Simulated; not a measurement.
The calculation used DFT PBE, scalar-relativistic, plane waves, PAW. Each cell gets a short relaxation within its symmetry: 420 eV, a coarse mesh through Γ, smearing of 0.2 eV, at most 16 steps to 0.08 eV/Å and 0.8 GPa. No spin polarisation. Energies are free energies per atom, good to about 0.1 eV/atom between metallic cells, end volumes are rough, and groups of ends are read at 0.1 Å.

Two unrelaxed guesses for Ga₃BAs₄:

Cell 1.

Space group R-3m:H (No. 166). a = 5.068 Å, b = 5.068 Å, c = 20.928 Å, α = 90.00°, β = 90.00°, γ = 120.00°
```csv
atom,site,symmetry,x,y,z
Ga,9d,.2/m,0.8333,0.6667,0.1667
B,3a,-3m,0.0000,0.0000,0.0000
As,6c,3m,0.6667,0.3333,0.0007
As,6c,3m,0.3333,0.6667,0.1069
```

Cell 2.

Space group R3m:H (No. 160). a = 7.318 Å, b = 7.318 Å, c = 12.619 Å, α = 90.00°, β = 90.00°, γ = 120.00°
```tsv
atom	site	symmetry	x	y	z
Ga	9b	.m	0.2068	0.7932	0.9973
B	3a	3m	0.3333	0.6667	0.8448
As	9b	.m	0.2147	0.7853	0.8717
As	3a	3m	0.3333	0.6667	0.1489
```

Question: Which is lower as given, and which after relaxing?

Answer: As given, cell 1 is lower by 4.60 eV/atom. Relaxed, cell 2 is lower by 0.68 eV/atom, so the order turns round. Cell 1 goes from R-3m at 19.4 Å³/atom to R-3m at 22.2 Å³/atom and gains 0.15 eV/atom. Cell 2 goes from R3m at 24.4 Å³/atom to R3m at 24.7 Å³/atom and gains 5.42 eV/atom. The closest pair in cell 1 goes from As–As at 2.25 Å to As–As at 2.43 Å. The closest pair in cell 2 goes from B–As at 1.54 Å to B–As at 2.04 Å. At the end: counting As atoms around B and Ga (those within 1.25 times the shortest such distance or 1.15 times the sum of covalent radii, 1.27 where that leaves under three; the shortest distance is added where it exceeds 1.18 times the sum of covalent radii), cell 1 has Ga 4 from 2.9 Å, B 6 from 2.9 Å and cell 2 has Ga 4, B 3. Cell 1 holds As–As pairs (shortest 2.43 Å); in cell 2 the shortest As–As distance is 3.53 Å. The lowest end among all the guesses of this search lies 0.24 eV/atom under the better of the two.

Of two of the runs behind this (PBE cell relaxation; inputs of 8 atoms), the shorter needed 34 s of wall time and the longer 65 s, on one thread of Intel Xeon 6975P-C (Granite Rapids). Launch command: `dft run input.yaml --threads 1 --pin off --max-ram 2560MiB --backend cpu --events-out ev --progress --plain --runs-dir out`. The hosts were shared, so the times are rough. The program was a development build.
